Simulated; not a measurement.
**LuAlP2 (ordering on rocksalt) by several functionals**

All numbers come from a plane-wave code. Non-magnetic throughout. Whether this structure exists isn't addressed.

Structure: an ordered 4-atom cell of LuAlP2 on the rocksalt lattice (P4/mmm), at its r2SCAN minimum. The symmetry is P4/mmm (No. 123, tetragonal); a = 3.755 Å, c = 5.432 Å in the conventional setting, 19.15 Å³ an atom. Al is surrounded by 6 P at 2.66–2.72 Å; P is surrounded by 4 Lu at 2.66 Å and 2 Al at 2.72 Å; Lu is surrounded by 6 P at 2.66–2.72 Å; P is surrounded by 4 Al at 2.66 Å and 2 Lu at 2.72 Å.

```cif
data_structure
_symmetry_space_group_name_H-M 'P4/mmm'
_symmetry_Int_Tables_number 123
_cell_length_a 3.7551
_cell_length_b 3.7551
_cell_length_c 5.4323
_cell_angle_alpha 90.000
_cell_angle_beta 90.000
_cell_angle_gamma 90.000
_cell_volume 76.60
loop_
_atom_site_label
_atom_site_type_symbol
_atom_site_symmetry_multiplicity
_atom_site_Wyckoff_symbol
_atom_site_fract_x
_atom_site_fract_y
_atom_site_fract_z
_atom_site_occupancy
Al1 Al 1 a 0.00000 0.00000 0.00000 1
P1 P 1 b 0.00000 0.00000 0.50000 1
Lu1 Lu 1 d 0.50000 0.50000 0.50000 1
P2 P 1 c 0.50000 0.50000 0.00000 1
```

Relaxed lattice by functional, symmetry kept:

| functional | k mesh | a (Å) | c (Å) | volume (Å³/atom) |
| --- | --- | --- | --- | --- |
| PBE | 6×6×4 | 3.764 | 5.458 | 19.34 |
| r2SCAN | 6×6×4 | 3.755 | 5.432 | 19.15 |

On this one geometry the levels give:
```csv
level,k mesh,gap (eV),kind,edges,least direct gap (eV)
PBE,8×8×6,none (overlap 1.64),–,–,–
PBE+SOC,8×8×6,none (overlap 1.50),–,–,–
r2SCAN,8×8×6,none (overlap 1.55),–,–,–
```
All runs use a smearing of 0.02 eV.
Wave cutoffs: 420 eV, 500 eV (r2SCAN).
Points off the special ones are mesh points or PBE's searched band edges, reused at the other levels.

With r2SCAN the bands overlap by 1.55 eV (counted from 1, band 19 peaks at Γ and band 20 bottoms out at M–A (0.30 of the way from M)): no gap. With PBE+SOC the bands overlap by 1.50 eV (counted from 1, band 38 peaks at Γ and band 39 bottoms out at M–A (0.30 of the way from M)): no gap.

No level opens a gap, but no hybrid is among them, and semilocal functionals can close a real gap.

Only the levels marked +SOC include spin-orbit coupling.

Where bands overlap the cell is a metal at that level, and these k meshes limit energies, forces and stress.

Time and hardware: 5 timed runs behind this (inputs of 4 atoms) took 6.9 to 41 s of wall time each (median 14 s), on 2 threads of Arm Neoverse V1. Of these: PBE band structure, 6.9 s; r2SCAN single point, 13 s; PBE relaxation, 14 s; r2SCAN relaxation, 17 s. Launch command: `dft run input.yaml --threads 2 --pin off --max-ram 2211MiB --backend cpu --events-out ev --progress --plain --runs-dir out`. Each time covers all that its run computed. The hosts were shared with other jobs. The program was a development build.
